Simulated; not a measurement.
**Sb2Pt, settings compared**

Input:

```yaml
crystal:
  lattice:
    - [0.0, 0.0, 5.465942]
    - [3.539691, -3.539691, 2.732971]
    - [3.539691, 3.539691, -2.732971]
  atoms:
    - { symbol: Pt, position: [0.25, 0.0, 0.0] }
    - { symbol: Pt, position: [0.75, 0.0, 0.0] }
    - { symbol: Sb, position: [0.667, 0.5, 0.834] }
    - { symbol: Sb, position: [0.167, 0.166, 0.5] }
    - { symbol: Sb, position: [0.333, 0.5, 0.166] }
    - { symbol: Sb, position: [0.833, 0.834, 0.5] }
  symmetry: { tolerance: 0.0003 }
kpoints:
  mp_grid: { grid: [4, 4, 4], shift: [0, 0, 0] }
magnetization:
  spin_polarized: false
scf:
  occupations: { method: fermi_dirac }
hamiltonian:
  pseudopotentials: { kind: paw }
  xc: r2scan
basis:
  ecutwfc: 500
output:
  forces: true
  stress: true
  eigenvalues: true
```

The command:

```bash
dft run input.yaml --threads 1 --pin off --max-ram 2560MiB --backend cpu --events-out ev --progress --plain --runs-dir out
```

Origin of the cell: a known structure type with other elements, at an estimated volume, so it need not be a known compound.

The smearing width isn't typed, so it takes its default of 0.1 eV.

Output of this run (shortened):

```
SCF iter   1: F=—  HF=-51069.898237 eV  Δρ=1.20e-2  dr2=3.93e-1  dr2_τ=3.67e-2  defer=4
SCF iter   2: F=—  HF=-51069.871562 eV  Δρ=3.59e-3  dr2=2.17e-2  dr2_τ=1.20e-2  defer=13
SCF iter   3: F=—  HF=-51069.877405 eV  Δρ=2.14e-3  dr2=7.72e-3  dr2_τ=9.22e-5  defer=13
SCF iter   4: F=—  HF=-51069.879339 eV  Δρ=4.78e-4  dr2=5.43e-4  dr2_τ=1.17e-5  defer=13
SCF iter   5: F=—  HF=-51069.879568 eV  Δρ=1.80e-4  dr2=8.91e-5  dr2_τ=3.24e-6  defer=13
SCF iter   6: F=—  HF=-51069.879578 eV  Δρ=4.22e-5  dr2=3.95e-6  dr2_τ=1.99e-7  defer=13
SCF iter   7: F=—  HF=-51069.879578 eV  Δρ=1.14e-5  dr2=3.10e-7  dr2_τ=6.88e-9  defer=13
SCF iter   8: F=-51069.879578 eV  HF=-51069.879578 eV  Δρ=4.46e-6  dr2=4.69e-8  dr2_τ=2.67e-9
SCF 1 converged in 8 iterations: F = -51069.879578 eV  dr2 = 4.69e-8
SCF converged after 8 iterations
Free energy (F): -51069.879578 eV
Harris-Foulkes:  -51069.879578 eV  (|F-HF|=1.22e-8)
Internal energy: -51069.774321 eV  (E = F + TS)
E sigma→0 (E₀):  -51069.826950 eV
Entropy (-TS):   -0.105257 eV (-17.543 meV/atom)
Fermi energy:    14.500464 eV
--- Per-component energies (eV) ---
  E_band       = -1072.177787
  E_kinetic    = 2102.169109
  E_local      = -9947.352689  (includes V_loc(G=0)·N_el)
  E_nonlocal   = 1854.354687
  E_hartree    = 4275.968051
  E_xc         = -1010.088045
  E_vxc        = -1088.368212  (∫ρ·V_xc dr)
  E_paw        = -37364.582571  (= ΣΔE_a)
  E_vpaw       = -2616.804647  (= ΣTr[D̂ρ^β])
  E_aug_tail   = 0.000310  (compensation charges beyond the density's cutoff)
  E_vtau       = 71.898653  (kinetic-family band-sum trace: ∫τ·v_τ [+ j·A + Jᵃ·Aᵃ] dr)
  E_ewald      = -10981.804332
  E_core_change = 1.561159  (= ΣΔE_core)
  E_smearing   = -0.105257  (= −TS)
  Σ components = -51069.879578   (vs F -51069.879578, Δ=0.00e0)
--- Forces (eV/Å), atoms counted from 1 ---
  atom   1  Pt    -0.000000    -0.000000     0.000000
  atom   2  Pt    -0.000000    -0.000000    -0.000000
  atom   3  Sb     0.009675     0.009675    -0.000000
  atom   4  Sb    -0.009675     0.009675    -0.000000
  atom   5  Sb    -0.009675    -0.009675     0.000000
  atom   6  Sb     0.009675    -0.009675     0.000000
  max |Σ_I F_I| component: 1.39e-17 eV/Å
--- Stress (GPa, compression-positive) ---
       -2.727390       0.000000       0.000000
        0.000000      -2.727390       0.000000
        0.000000       0.000000       4.619269
  P = ⅓ Tr σ = -0.2785 GPa (-2.785 kbar)
```

The same input was run again with these changes:

1. `scf.initial_density.chi_scale` default → 0.0; `scf.lower_state_search` default → "off"; `hamiltonian.pseudopotentials` { kind: paw } → { kind: nc }
2. `hamiltonian.hubbard` default → { sites: [{ species: Pt, l: d, u_eff: 6.0 }], double_counting: amf }
3. `basis.ecutrho_ratio` default → 4
4. `kpoints.mp_grid.grid` [4, 4, 4] → [1, 1, 1]; `scf.max_iter` default → 100

```json
{"run": "base", "end": "converged", "SCF iterations": "8", "P (GPa)": "-0.28", "max force component (eV/Å)": "0.010", "gap on mesh (eV)": "none", "moment (μB)": "–", "ΔE(σ→0) (meV/atom)": "0"}
{"run": "1", "end": "converged", "SCF iterations": "9", "P (GPa)": "-1.27", "max force component (eV/Å)": "0.039", "gap on mesh (eV)": "none", "moment (μB)": "–", "ΔE(σ→0) (meV/atom)": "–"}
{"run": "2", "end": "converged", "SCF iterations": "9", "P (GPa)": "-0.29", "max force component (eV/Å)": "0.010", "gap on mesh (eV)": "none", "moment (μB)": "–", "ΔE(σ→0) (meV/atom)": "–"}
{"run": "3", "end": "converged", "SCF iterations": "8", "P (GPa)": "-0.28", "max force component (eV/Å)": "0.010", "gap on mesh (eV)": "none", "moment (μB)": "–", "ΔE(σ→0) (meV/atom)": "0.00"}
{"run": "4", "end": "converged", "SCF iterations": "8", "P (GPa)": "-2.67", "max force component (eV/Å)": "0.279", "gap on mesh (eV)": "–", "moment (μB)": "–", "ΔE(σ→0) (meV/atom)": "-151.18"}
```

Energies are compared only where functional, datasets, charge and starting cell are the same.

Not properties of the system: run 4 (one k-point for a small cell).

Caveats of the base run: no moments, though an odd count or open d shells may carry them; no spin-orbit coupling, though heavy elements are present; the k mesh is coarse if the cell is a metal.

Run 1: the cutoff lies below the datasets' advice.

The base run took 18 s on 1 thread of Arm Neoverse V1 (shared host), peak memory 0.77 GiB, from the program's own first density.
